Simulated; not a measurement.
An input (plane waves, PAW) for rocksalt-structured RhSb that has something wrong with it:

```yaml
crystal:
  lattice:
    - [0.0, 2.6926788279, 2.6926788279]
    - [2.6926788279, 0.0, 2.6926788279]
    - [2.6926788279, 2.6926788279, 0.0]
  atoms:
    - { symbol: Rh, position: [0.5, 0.5, 0.5] }
    - { symbol: Sb, position: [0.0, 0.0, 0.0] }
basis:
  ecutwfc: "20 eV"
  ecutrho_ratio: 4
kpoints:
  mp_grid: { grid: [12, 12, 12] }
hamiltonian:
  xc: r2scan
scf:
  occupations: { method: gaussian, width: 0.05 }
  max_iter: 50
output:
  forces: true
  stress: true
```

Launched as:
```sh
dft run input.yaml --threads 2 --pin off --max-ram 2662MiB --backend cpu --events-out ev --progress --plain --runs-dir out
```

What is wrong with it?

A cutoff far too low. Against the sound input: basis.ecutwfc: 500 → "20 eV" (the cap on iterations is only a precaution).

What the program printed:

```
Error: inconsistent input (basis.ecutwfc, kpoints): the smallest per-k basis holds n_pw = 6 plane waves (k-point 27, counted from 0 among those solved) but the deck needs at least 17 band(s) per channel, and no run solves more bands than the smallest per-k basis has plane waves; raise basis.ecutwfc until the smallest per-k basis, which caps the automatic band count, holds at least 17 plane waves
```

The input was refused before any iteration. It ran for 0.18 s on 2 threads of Arm Neoverse N1, with other jobs on the host, peak memory 0.092 GiB. The run before the change (r²SCAN, 500 eV, 12×12×12 mesh) gave:

| run | P (GPa) | gap on the mesh (eV) | cell moment (μB) | largest force component (eV/Å) |
| --- | --- | --- | --- | --- |
| sound | 0.0 | metal | – | 0.000 |

This is a trial structure; measured cells of the compound in the Crystallography Open Database are in space group Pnma.
